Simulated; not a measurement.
NaGdS2 (NaFeO2-type structure)

Computed with an electronic-structure code (plane waves, PAW, 420 eV cutoff): PBE, scalar-relativistic, collinear spin, 10×10×10 k-mesh, Gaussian smearing of 0.05 eV. The datasets are the program's generated set soft_2.

```xyz
4
Lattice="2.0178 1.1650 6.6747 -2.0178 1.1650 6.6747 0.0000 -2.3299 6.6747" Properties=species:S:1:pos:R:3 pbc="T T T"
Na    0.0000    0.0000   10.0121
Gd    0.0000    0.0000    0.0000
S     0.0000    0.0000    5.1534
S     0.0000    0.0000   14.8708
```

The start was a prototype's sites filled with these elements; the Crystallography Open Database holds the compound in this structure.

Magnetic state: ferromagnetic, site spin moments Gd 6.90 μB.

The cell has space group R-3m (read at 0.01 Å). In it the stress is -0.01, -0.01, -0.01, 0.00, 0.00, 0.00 GPa and the largest force component 0.002 eV/Å. Each change below starts from this cell, without further relaxation. Stress is in GPa, positive in compression, in the order xx, yy, zz, yz, xz, xy; energies are counted from the cell above.

Task: What happens when atom 4 (S) is moved by 0.08 Å along z?

Result: The energy changes by 19.1 meV per cell, and the force on it along the shift is -0.472 eV/Å (−F/u = 5.90 eV/Å²). Stress: -0.60, -0.60, -0.97, 0.00, 0.00, 0.00. The gap on the mesh goes from 1.75 eV to 1.66 eV.
| atom | Fx (eV/Å) | Fy | Fz |
| --- | --- | --- | --- |
| Na1 | 0.000 | 0.000 | 0.004 |
| Gd2 | 0.000 | 0.000 | 0.311 |
| S3 | 0.000 | 0.000 | 0.157 |
| S4 | 0.000 | 0.000 | -0.472 |
In a harmonic crystal the energy would rise by −½F·u = ½ × 5.90 × 0.08² eV = 18.9 meV, which matches.

Semilocal functionals without a U place occupied f levels too high and empty ones too low, so gaps that touch them come out too small. These numbers lack spin–orbit coupling. The run wasn't fully tested for a lower electronic state. Site moments are of spin, integrated over atomic spheres. The moments were started parallel, and the real magnetic order may be another.

Of two timed runs behind this (inputs of 4 atoms), the shorter took 77 s of wall time and the longer 2.2 min, on 2 threads of Arm Neoverse N1. Among them: PBE single point, 77 s. Launch command: `dft run input.yaml --threads 2 --pin off --max-ram 2662MiB --backend cpu --events-out ev --progress --plain --runs-dir out`. The hosts were shared with other jobs. The program was a development build.
